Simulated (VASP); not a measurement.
# AlP: single point with PBE+D3(BJ)

Slab: AlP, a slab with vacuum.

```
CELL_PARAMETERS angstrom
3.92686 0.00000 0.00000
-1.96343 3.40076 0.00000
0.00000 0.00000 32.60710
ATOMIC_POSITIONS crystal
Al 0.33333 0.66667 0.43336
Al 0.33333 0.66667 0.56662
P 0.66667 0.33333 0.43178
P 0.66667 0.33333 0.56824
```

The cell was built by a generator and needn't be a form met in nature.

| Quantity | Value |
| --- | --- |
| Program | VASP 6.6.1 |
| Task | single point |
| Functional | PBE |
| Dispersion | D3(BJ) |
| Potentials or basis | VASP PAW PBE potentials, release 64 (Al, P) |
| Cutoff | 520 eV |
| k mesh | 9 × 9 × 1 |
| Occupations | gaussian, width 0.02 eV |
| Spin | no spin polarisation |

- Band gap on the k mesh: 1.82 eV, indirect (least direct gap 1.83 eV)
- Dispersion energy per atom: -0.160 eV
- Ionisation potential of the upper face: 5.20 eV

Forces on the atoms (eV/Å):
```
Al   0.000  0.000 -0.001
Al   0.000  0.000  0.001
P    0.000  0.000 -0.003
P    0.000  0.000  0.002
```

Levels at points of the mesh, in eV from the valence-band top:
```
           k point  band 6  band 7  band 8  band 9  band 10  band 11
(0.00, 0.00, 0.00)   -1.20   -1.16   -1.16    1.89     2.44     4.27
```

It took 110 s on 1 thread of Intel(R) Xeon(R) Platinum 8559C (Emerald Rapids) (shared host), peak memory 0.53 GiB.

PBE gaps usually lie below the measured ones, often by a third to a half.
